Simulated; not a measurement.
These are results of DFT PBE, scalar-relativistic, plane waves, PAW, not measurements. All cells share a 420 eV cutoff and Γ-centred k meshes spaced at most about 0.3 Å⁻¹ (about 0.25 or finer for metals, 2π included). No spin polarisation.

Each guess is relaxed in cell and atoms at zero pressure, on a coarse mesh first where it starts far from rest and then on a converged one. The steps can't lower the symmetry of the start, but it can rise. Energies are static (0 K, no zero-point motion).

Two unrelaxed guesses for LaBe:

A.

```
CELL_PARAMETERS angstrom
3.76951 0.00000 0.00000
-1.88475 3.26449 0.00000
0.00000 0.00000 5.05514
ATOMIC_POSITIONS crystal
La 0.33333 0.66667 0.25000
La 0.66667 0.33333 0.75000
Be 0.00000 0.00000 0.00000
Be 0.00000 0.00000 0.50000
```

B.

```
CELL_PARAMETERS angstrom
0.00000 2.69833 2.69833
2.69833 0.00000 2.69833
2.69833 2.69833 0.00000
ATOMIC_POSITIONS crystal
La 0.00000 0.00000 0.00000
Be 0.50000 0.50000 0.50000
```

Question: Which guess leads to the lower structure, and by how much?

Answer: A ends lower, by 0.57 eV/atom. A: P6_3/mmc at 15.6 Å³/atom → P6_3/mmc at 22.9 Å³/atom; B: Fm-3m at 19.6 Å³/atom → Fm-3m (rock salt type) at 27.9 Å³/atom. Counting all near atoms (those within 1.25 times the shortest distance at each site; a plus sign parts nearer from farther groups), the end of A has La 6+6, Be 2 and the end of B has La 6, Be 6. End of A. Conventional cell: a = 5.060 Å, c = 4.136 Å. Around La lie 6 Be at 3.10 Å, 6 La at 3.58 Å and 2 La at 4.14 Å; around Be lie 2 Be at 2.07 Å and 6 La at 3.10 Å. End of B. Conventional cell: a = 6.064 Å. Around La lie 6 Be at 3.03 Å and 12 La at 4.29 Å; around Be lie 6 La at 3.03 Å.

Ends held by symmetry can be saddle points. Even the lowest of the cells shown lies +0.11 eV/atom against the elements. Some candidate types were left out of the draw beforehand, so a known form may be missing.
